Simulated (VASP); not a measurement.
A run of VASP 6.6.1:

File INCAR:

```
PREC = Accurate
ENCUT = 600
EDIFF = 1E-6
ISMEAR = -1
SIGMA = 0.05
LREAL = F
LASPH = T
NELM = 80
ALGO = Normal
ISIF = 3
LWAVE = F
LCHARG = F
GGA = BF
LUSE_VDW = T
ZAB_VDW = -1.8867
IBRION = 2
NSW = 40
EDIFFG = -0.005
```

Contents of KPOINTS:

```
Automatic mesh
0
Gamma
  9 9 9
```

Contents of POSCAR:

```
MoP
1.0
    0.0000000000      2.6526591200      2.6526591200
    2.6526591200      0.0000000000      2.6526591200
    2.6526591200      2.6526591200      0.0000000000
Mo P
1 1
Direct
    0.5000000000      0.5000000000      0.5000000000
    0.0000000000      0.0000000000      0.0000000000
```

Potentials or basis: VASP PAW PBE potentials, release 64 (Mo_sv, P).

The run is started by

```console
$ cat potpaw_PBE.64/Mo_sv/POTCAR potpaw_PBE.64/P/POTCAR > POTCAR
$ mpirun -np 1 vasp_std > vasp.out
```

Hardware: 1 thread of Intel(R) Xeon(R) Platinum 8488C (Sapphire Rapids) (shared host).

Estimate the wall time of this run.

Run time: 4.5 min on 1 thread of Intel(R) Xeon(R) Platinum 8488C (Sapphire Rapids), with other jobs on the host, peak memory 0.37 GiB. Counts: scf iterations 63, k points 35, ion steps 7.
